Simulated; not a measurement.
Notes on YbIn5Rh

```yaml
crystal:
  lattice:
    - [4.49000, 0.01418, -0.05364]
    - [0.01418, 4.37566, 0.00808]
    - [-0.08687, 0.01308, 7.32059]
  atoms:
    - { symbol: In, position: [0.51579, 0.58325, 0.96255] }
    - { symbol: Yb, position: [0.00556, 0.97736, 0.99942] }
    - { symbol: Rh, position: [0.93321, 0.98424, 0.48400] }
    - { symbol: In, position: [0.48846, 0.94578, 0.33478] }
    - { symbol: In, position: [0.99502, 0.45598, 0.36311] }
    - { symbol: In, position: [0.45210, 0.96854, 0.72698] }
    - { symbol: In, position: [0.97432, 0.48811, 0.69461] }
```

Level: PBE, collinear spin; 420 eV; 4×4×3 (shifted by 0.5, 0, 0.5 steps) mesh; fermi-dirac occupations (width 0.1 eV); the program, fixed geometry.

The state carries no moments; the state need not be the lowest.

**Question.** What does the stress say?

**Answer.** The pressure is 28.5 GPa (compression positive), so with the atoms held at these fractions the cell would first expand; the forces are large, so a full relaxation may end otherwise. The principal stresses 19.8, 27.6, 38.3 GPa differ, so its shape would change too.

**Question.** What do density and ELF say about some of the short contacts?

**Answer.** Rh–In at 2.26 Å: least valence density 0.75 e/Å³ and ELF 0.26 there. In–In at 2.42 Å: least valence density 0.52 e/Å³ and ELF 0.29 there. In–Yb at 2.81 Å: least valence density 0.26 e/Å³ and ELF 0.20 there. Both are smooth PAW fields, read partly inside the augmentation spheres.

**Question.** Which atom feels the largest force, and which way?

**Answer.** The largest is on In5: 8.06 eV/Å, components (0.95, 3.19, -7.34). It makes 137° with the line to a nearest neighbour, Rh3 at 2.26 Å, pointing away from it.

**Question.** What happens at the Fermi level?

**Answer.** It is a metal, with about 3.1 states/eV a cell as the mean within 0.25 eV of the Fermi level, mostly In p (35 %), Yb f (28 %) and Yb d (15 %).

Origin: a strained cell with displaced atoms, so it need not be a known compound. Caveats: the input typed no starting moments; the k mesh is coarse if the cell is a metal; atoms or cell far from equilibrium; f levels without a U or exact exchange are poorly placed.

Time and hardware: the run behind this (7 atoms in its input) took 2.3 min of wall time on one thread (processor not recorded). The program was a development build.
